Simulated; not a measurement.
## O started at a second open point in α-quartz SiO2, 73 atoms, charge −2

All numbers come from an electronic-structure code (PAW, plane waves, no spin–orbit coupling) at the single k point (¼, ¼, ¼) without its symmetry partners. The atoms were relaxed with PBEsol in a fixed cell; other functionals are single points on those atoms unless said otherwise. The valence top and gap of the host come from its small cell on a dense mesh, with the band extrema sought between the mesh points, lined up by the mean potential, PBEsol gap 5.72 eV, HSE06 gap 7.67 eV. The charge correction uses an assumed dielectric constant of 4.5.

Relaxed structure:

```xyz
73
Lattice="9.9016 0.0000 0.0000 -4.9508 8.5751 0.0000 0.0000 0.0000 10.8859" Properties=species:S:1:pos:R:3 pbc="T T T"
Si   -2.8080    8.4423    1.8934
Si   -2.5557    8.5611    7.3187
Si   -0.1661    4.1617    1.7814
Si    0.4091    4.8053    6.9840
Si    2.4929    8.5524    1.7785
Si    7.2403    0.1477    7.3589
Si    4.8462    4.2268    1.8338
Si    4.8287    4.1823    7.2209
Si    8.7917    1.8982    3.7064
Si   -0.9901    2.3845    8.8417
Si    5.8606    6.3393    3.8562
Si   -3.5610    6.2007    8.9894
Si    3.8184    1.8942    3.5574
Si    3.8798    1.9287    9.1390
Si    1.1347    6.4182    3.4434
Si    1.3025    6.5205    9.2563
Si    1.3460    2.2073   10.8642
Si    1.3937    2.2019    5.4765
Si   -1.2235    6.4091    0.0330
Si   -1.2669    6.6685    5.3355
Si    6.4730    2.3669   10.8056
Si    6.2446    2.2093    5.3761
Si    3.9083    6.5145    0.0290
Si    3.0664    6.3375    5.7143
O     1.3313    1.0297    1.1006
O     1.4647    1.1649    6.7251
O    -1.2153    5.1434    1.0452
O    -0.9759    5.5049    6.3948
O     6.7342    1.2118    1.0225
O     6.1989    1.1246    6.5688
O     3.8892    5.3099    1.1070
O     3.7749    5.2452    6.7396
O     3.2262    0.5424    2.9011
O     3.3123    0.5222    8.5583
O     0.6679    4.9675    2.8869
O     0.7767    5.1796    8.5716
O     8.2235    0.5186    3.0885
O     8.2870    1.0239    8.2140
O     5.6617    4.9236    3.0293
O     5.8392    4.8074    8.3420
O     2.8575    2.3319    4.7734
O     2.8502    2.4409   10.2897
O    -0.0832    7.0508    4.2933
O     0.2752    6.8418   10.4945
O     7.7477    2.4446    4.8173
O     7.8051    2.8192   10.0133
O     4.7535    6.6031    4.9442
O     5.3520    6.6514   10.1995
O     0.3456    1.6370    4.3576
O     0.3306    1.8454    9.6734
O    -2.5471    6.1984    4.4773
O    -2.0832    6.0039    9.6094
O     5.3198    1.6830    4.1383
O     5.3438    1.7656    9.8012
O     2.5576    6.1927    4.1276
O     2.7895    6.1900    9.8146
O    -1.0046    2.9759    2.4928
O    -0.6587    3.4737    7.7545
O    -3.8663    7.5122    2.6818
O    -3.5100    7.3749    7.8754
O     3.8918    3.0373    2.4019
O     3.9857    2.9769    7.9209
O     1.3738    7.4660    2.2040
O     1.3721    7.8909    8.4070
O     0.8901    3.5793    0.7049
O     1.0024    3.6469    5.9576
O    -1.9379    7.6391    0.7912
O    -1.5945    8.0587    6.1252
O     5.8762    3.6527    0.7132
O     5.6928    3.6051    5.9724
O     3.5839    7.9153    0.7634
O     3.1504    7.8888    6.2987
O     1.4973    5.9903    6.3517
```

Chemical potentials μ are those of reference phases of the elements at zero temperature by the same functional (the usual solids, diamond for C, grey Sn, and the molecules H2, N2, O2, F2, Cl2, Br2 and S8).

| functional | E(defect) − E(host) − Σ nμ + q·E_VBM (eV) | monopole (eV) | alignment (eV) | formation energy at E_F = VBM (eV) | moment (μB) | wall time, shared host |
| --- | --- | --- | --- | --- | --- | --- |
| PBEsol | 7.18 | 1.86 | -0.51 | 8.53 | 0 (no spin) | 36 s on NVIDIA H100 (relaxation) |
| HSE06 | 10.11 | 1.86 | -0.50 | 11.47 | 0 (no spin) | 46 s on NVIDIA H100 |

HSE06 one-electron levels near the gap (the ten most localised at most), from the host's valence top, not corrected for the charge's images:

```
level (eV)  spin  filling  atoms sharing it  element of the atom with most weight
     -0.28  both     2.00              19.8                                     O
     -0.02  both     2.00              12.9                                     O
      0.01  both     2.00              12.2                                     O
      0.28  both     2.00              11.6                                     O
      0.65  both     2.00               4.4                                     O
      0.71  both     2.00               4.5                                     O
      0.81  both     2.00               5.0                                     O
      0.89  both     2.00               4.8                                     O
      1.48  both     2.00               2.5                                     O
      1.80  both     2.00               2.4                                     O
```

All elements are taken at their own reference at once; growth conditions shift these energies, within the limits that competing phases set.

One k point and a cell of this size can leave errors of several tenths of an eV in such numbers.

The added oxygen has no O–O bond in the relaxed structure. It bridges two silicon atoms that keep their four original oxygen neighbours, so both become five-coordinate. This is the behaviour expected of an oxide ion: the two extra electrons would fill the σ* orbital of a peroxy linkage and break it, while the electropositive silicon atoms accept the resulting lone pairs. One original Si–O bond at each of these silicon atoms is clearly stretched, as expected for electron-rich, hypervalent bonding.

The filled levels at 1.48 and 1.80 eV lie low in the HSE06 gap and are compact and oxygen-centred. This suggests lone pairs raised by the local negative charge rather than electrons held in silicon-derived conduction states.

The formation energy rises from 8.53 eV with PBEsol to 11.47 eV with HSE06 while the corrections barely change, probably largely because the hybrid lowers the valence top from which the added electrons are counted. The high cost at that Fermi level doesn't rule out this charge state in electron-rich conditions, but establishing its stability range would require the competing charge states.
